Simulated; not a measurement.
Input and command of a calculation (plane waves; scalar-relativistic PAW potentials unless the input names others):

```yaml
crystal:
  lattice:
    - [4.8352, 0.0, 0.0]
    - [0.0, 4.8352, 0.0]
    - [0.0, 0.0, 4.8352]
  atoms:
    - { symbol: As, position: [0.0, 0.0, 0.0] }
    - { symbol: "N", position: [0.5, 0.5, 0.5] }
    - { symbol: Ca, position: [0.5, 0.5, 0.0] }
    - { symbol: Ca, position: [0.5, 0.0, 0.5] }
    - { symbol: Ca, position: [0.0, 0.5, 0.5] }
basis:
  ecutwfc: 420
kpoints:
  mp_grid: { grid: [6, 5, 7] }
hamiltonian:
  xc: pbe
scf:
  occupations: { method: gaussian, width: 0.02 }
  max_iter: 80
output:
  forces: true
  eigenvalues: true
  stress: true
```

```bash
dft run input.yaml --threads 1 --pin off --max-ram 1228MiB --backend cpu --events-out ev --progress --plain --runs-dir out
```

Abridged log:
```
Warning: crystal.symmetry: narrowed to the stabiliser of the k-point mesh — unitary ops 48 → 8; excluded 40 operations that carry a point of the 6×5×7 mesh (shift [0, 0, 0]) off the mesh (the run samples exactly the mesh kpoints.mp_grid names, as under crystal.symmetry.detect: false, and its converged state has the mesh's symmetry, not the crystal's; ε∞, the Born charges and the force constants of a linear response (`dielectric:` by the response, `phonons.method: dfpt`) are averaged over those of the crystal's operations that the state keeps within a tolerance, where `mesh_tensors`, `unaverage ...
Pseudopotentials: kind: paw
Pseudopotential: As, paw, valence charge 15, recommended cutoff 420 eV (normal)
Pseudopotential: N, paw, valence charge 5, recommended cutoff 420 eV (normal)
Pseudopotential: Ca, paw, valence charge 10, recommended cutoff 420 eV (normal)
Functional definition: PBE
Crystal: 5 atoms, lattice volume = 113.043 Å³
Basis set: ecut = 420 eV, 2205 PW (Γ), exchange–correlation on 72×72×72 points (8 copies of the dense FFT grid, shifted against one another)
Bands: 30, of which v1, the nominal top of the filled ones, is band 25 counted from 1 (24 counted from 0)
Symmetry: 8 space group operations
k-points: 48 of 210
Initial density: superposition of atomic densities (neutral atoms: chi_scale 0, normalization atom), corrected by the library's trained network
Initial wavefunctions: pseudopotential atomic-orbital guess
Functional: x = pbe(κ = 0.804, μ = 0.21951497), c = pbe(β = 0.06672455)
SCF iter   1: F=—  HF=-10696.124544 eV  |F-HF|=—  |Δ(HF+E_count)|=         —  Δρ=1.54e-3  dr2=7.00e-3  ethr=1.77e-3  ⟨swp⟩=9.4  Hψ=7177  notcnv=0
SCF iter   2: F=—  HF=-10696.125089 eV  |F-HF|=—  |Δ(HF+E_count)|=   5.46e-4  Δρ=1.19e-3  dr2=2.22e-3  ethr=1.40e-5  ⟨swp⟩=2.0  Hψ=2342  notcnv=0  defer=32
SCF iter   3: F=—  HF=-10696.124787 eV  |F-HF|=—  |Δ(HF+E_count)|=   3.02e-4  Δρ=3.78e-4  dr2=4.28e-4  ethr=4.45e-6  ⟨swp⟩=2.0  Hψ=1792  notcnv=0  defer=33
SCF iter   4: F=—  HF=-10696.124765 eV  |F-HF|=—  |Δ(HF+E_count)|=   2.24e-5  Δρ=1.96e-4  dr2=7.06e-5  ethr=8.57e-7  ⟨swp⟩=2.0  Hψ=1668  notcnv=0  defer=33
SCF iter   5: F=—  HF=-10696.124991 eV  |F-HF|=—  |Δ(HF+E_count)|=   2.26e-4  Δρ=5.71e-5  dr2=4.46e-6  ethr=1.41e-7  ⟨swp⟩=2.0  Hψ=1684  notcnv=0  defer=33
SCF iter   6: F=—  HF=-10696.124992 eV  |F-HF|=—  |Δ(HF+E_count)|=   1.77e-6  Δρ=3.74e-5  dr2=1.97e-6  ethr=8.92e-9  ⟨swp⟩=2.0  Hψ=2448  notcnv=0  defer=33
SCF iter   7: F=-10696.124992 eV  HF=-10696.124992 eV  |F-HF|=2.35e-9  |Δ(HF+E_count)|=   3.48e-7  Δρ=4.28e-6  dr2=1.99e-8  ethr=2.00e-10  ⟨swp⟩=7.0  Hψ=5997  notcnv=0
SCF 1 converged in 7 iterations: F = -10696.124992 eV  dr2 = 1.99e-8
SCF converged after 7 iterations
Free energy (F): -10696.124992 eV
Harris-Foulkes:  -10696.124992 eV  (|F-HF|=2.35e-9)
Internal energy: -10696.124992 eV  (E = F + TS)
E sigma→0 (E₀):  -10696.124992 eV
Fermi energy:    8.227103 eV
--- Forces (eV/Å), atoms counted from 1 ---
  atom   1  As     0.00000000     0.00000000     0.00000000
  atom   2  N      0.00000000     0.00000000     0.00000000
  atom   3  Ca     0.00000000     0.00000000     0.00000000
  atom   4  Ca     0.00000000     0.00000000     0.00000000
  atom   5  Ca     0.00000000     0.00000000     0.00000000
--- Stress (GPa, compression-positive) ---
       -2.490337       0.000000       0.000000
        0.000000      -2.481589       0.000000
        0.000000       0.000000      -2.492650
  P = ⅓ Tr σ = -2.4882 GPa (-24.882 kbar)
```

One setting here is unusual or wrong in general: a mesh that breaks the symmetry (kpoints.mp_grid.grid: [6, 6, 6] → [6, 5, 7]). For this cell it did little harm to the result: the run converged in 7 SCF iterations (reference: 7) with an energy at zero smearing 0.14 meV/atom above the reference's, pressure -2.49 GPa, largest force 0.000 eV/Å, gap on the mesh 0.79 eV. The program drops the symmetry operations that the mesh breaks, which leaves more k-points to solve, 48 here. A reference run from the same start on usual settings converged with pressure -2.49 GPa, largest force 0.000 eV/Å, gap on the mesh 0.79 eV.

Time and hardware: of two timed runs behind this (inputs of 5 atoms), the shorter took 11 s of wall time and the longer 21 s, on one thread (processor not recorded). Among them: PBE single point, 11 s. The program was a development build.
